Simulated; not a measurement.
**A trial form of B₂As₃**

Theory: DFT PBE, scalar-relativistic, plane waves, PAW. Cutoff 420 eV, Gaussian smearing, Γ-centred meshes. Cell and atoms relax first on a coarse mesh, the cell is then made exact in the group found at 0.06 to 0.08 Å, and last on a converged mesh; the steps can't lower the symmetry of their start. No spin polarisation.

Recipe of this trial structure of B₂As₃: species swapped into a database cell of Ni3Se2 (R32, No. 155), with As on the Ni sites and B on the Se sites. The dimensions are guesses.

```yaml
crystal:
  lattice:
    - [3.01960, 1.74337, 2.42366]
    - [-3.01960, 1.74337, 2.42366]
    - [0.00000, -3.48674, 2.42366]
  atoms:
    - { symbol: B, position: [0.25000, 0.25000, 0.25000] }
    - { symbol: B, position: [0.75000, 0.75000, 0.75000] }
    - { symbol: As, position: [0.50000, 0.25000, 0.75000] }
    - { symbol: As, position: [0.75000, 0.50000, 0.25000] }
    - { symbol: As, position: [0.25000, 0.75000, 0.50000] }
```

Formation energies are uncorrected and refer to the elements' standard structures at the same level.

Q: Where does the relaxation end?

A: The symmetry stays R32 (No. 155). The volume per atom grows by 11.8 %, from 15.3 to 17.1 Å³. The shortest distance goes from 2.36 Å (B–As) to 1.77 Å (B–B). The ratio c/a of the conventional cell changes by a factor of 1.11. The end is written in a standard setting, so origin, axes and order of atoms can differ from the start's. Conventional cell: a = 6.050 Å, c = 8.097 Å. B is surrounded by 1 B at 1.77 Å and 3 As at 2.08 Å; around As lie 2 B at 2.08 Å.

```xyz
5
Lattice="3.0252 1.7466 2.6991 -3.0252 1.7466 2.6991 0.0000 -3.4932 2.6991" Properties=species:S:1:pos:R:3 pbc="T T T"
B     0.0000    0.0000    0.8844
B     0.0000    0.0000    7.2130
As    0.9965   -1.7261    4.0487
As    0.9965    1.7261    4.0487
As   -1.9931    0.0000    4.0487
```

Q: Give its energy and gap.

A: The formation energy is +0.41 eV/atom and the gap on the 6×6×6 mesh of the 5-atom cell is 0 eV (a metal).

The separate elements lie lower, so it is unstable against them.

The last run used Gaussian smearing of 0.10 eV. An odd number of electrons in the primitive cell allows no gap without spin; a larger cell or a magnetic state could open one. The cell is a metal run without spin; a magnetic state may lie lower. The reference form of As is held partly by dispersion forces, which this level lacks. Symmetry constrained the relaxation, so the result can be a saddle point. Another cell of the same search, in P-1, lies 199 meV/atom lower, so this cell isn't the stable form at this level.

Run times: 3 of the runs behind this (PBE cell relaxation; inputs of 5 to 10 atoms) took 51 to 81 s of wall time each, on 1 to 4 threads of Arm Neoverse V2. Launch command of the longest: `dft run input.yaml --threads 4 --pin off --max-ram 10240MiB --backend cpu --events-out ev --progress --plain --runs-dir out`. The hosts were shared with other jobs. The program was a development build.
